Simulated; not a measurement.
**Polymorphs of Ta5W**

The calculation used DFT PBE, scalar-relativistic, plane waves, PAW. Settings: cutoff 420 eV, Γ-centred meshes spaced at most about 0.3 Å⁻¹, and about 0.25 Å⁻¹ or finer for metals (2π included), Gaussian smearing. No spin polarisation.

The zero of energy is the elements' standard structures at the same level; no fitted shifts are applied.

All energies are static (0 K, no zero-point motion). The comparison covers the computed candidates alone. Spin–orbit coupling, which can matter for Ta and W, is left out.

Invented guesses were relaxed alike, and ends that match in structure were merged. ΔE counts from the first row. Coordination counts all near atoms (those within 1.25 times the shortest distance at each site; a plus sign parts nearer from farther groups; a slash parts the counts of unlike sites). The ends were matched against large subsets of the Crystallography Open Database and the Materials Project, so a missing match doesn't prove that a structure is unreported.

| # | reached from | type and space group | atoms | Å³/atom | coordination | ΔE (meV/atom) | gap on mesh (eV) | in databases |
| --- | --- | --- | --- | --- | --- | --- | --- | --- |
| 1 | Ta and W ordered on bcc sites | Cmmm (No. 65) | 6 | 17.9 | Ta 8+6, W 8+6 | 0 | 0.00 | no match |
| 2 | Ta and W ordered on fcc sites | Pmmm (No. 47) | 6 | 18.2 | Ta 12/4+8, W 4+8 | 206 | 0.00 | no match |
| 3 | Ta and W ordered on fcc sites | P4/mmm (No. 123) | 6 | 18.2 | Ta 4+8, W 4+8 | 222 | 0.00 | no match |

The lowest: Space group Cmmm (No. 65), orthorhombic, a = 3.284 Å, b = 4.675 Å, c = 13.954 Å. Around Ta on a site of symmetry mm2 lie 2 W at 2.78 Å, 6 Ta at 2.86–2.88 Å, 2 W at 3.24 Å and 4 Ta at 3.28–3.33 Å; around Ta on a second site of symmetry mm2 lie 8 Ta at 2.86–2.88 Å and 6 Ta at 3.28–3.33 Å; Ta on a site of symmetry mmm has 8 Ta at 2.86–2.88 Å and 6 Ta at 3.28–3.33 Å; W has 4 Ta at 2.78 Å, 4 W at 2.86 Å, 4 Ta at 3.24 Å and 2 W at 3.28 Å. Its energy over the elements is −0.02 eV/atom. The formation energy is too near zero to say whether this cell lies below the elements. An observed structure of this formula, if there is one, may be missing.

```
CELL_PARAMETERS angstrom
1.64207 -2.33740 0.00000
1.64207 2.33740 0.00000
0.00000 0.00000 13.95418
ATOMIC_POSITIONS crystal
Ta 0.00000 0.00000 0.16039
Ta 0.50000 0.50000 0.33015
Ta 0.00000 0.00000 0.50000
Ta 0.50000 0.50000 0.66985
Ta 0.00000 0.00000 0.83961
W 0.50000 0.50000 0.00000
```

The second: Space group Pmmm (No. 47), orthorhombic, a = 2.757 Å, b = 4.769 Å, c = 8.303 Å. Ta on a site of symmetry mm2 has 1 W at 2.73 Å, 3 Ta at 2.76–2.83 Å and 8 Ta at 3.08–3.10 Å; Ta on a site of symmetry mmm is surrounded by 4 Ta at 2.76–2.79 Å and 8 Ta at 3.10 Å; around Ta on a second site of symmetry mm2 lie 4 Ta at 2.73–2.79 Å, 4 W at 3.07 Å and 4 Ta at 3.08 Å; W has 2 Ta at 2.73 Å, 2 W at 2.76 Å and 8 Ta at 3.07 Å. Counting all near atoms, the first has Ta 8+6, W 8+6 and the second has Ta 12/4+8, W 4+8. Cells relaxed within their symmetry can be saddle points.

```cif
data_structure
_symmetry_space_group_name_H-M 'Pmmm'
_symmetry_Int_Tables_number 47
_cell_length_a 2.7568
_cell_length_b 4.7691
_cell_length_c 8.3031
_cell_angle_alpha 90.000
_cell_angle_beta 90.000
_cell_angle_gamma 90.000
_cell_volume 109.17
loop_
_atom_site_label
_atom_site_type_symbol
_atom_site_symmetry_multiplicity
_atom_site_Wyckoff_symbol
_atom_site_fract_x
_atom_site_fract_y
_atom_site_fract_z
_atom_site_occupancy
Ta1 Ta 2 q 0.00000 0.00000 0.82935 1
Ta2 Ta 1 f 0.50000 0.50000 0.00000 1
Ta3 Ta 2 t 0.50000 0.50000 0.33585 1
W1 W 1 c 0.00000 0.00000 0.50000 1
```

Some candidate types were left out of the draw beforehand, so a known form may be missing.
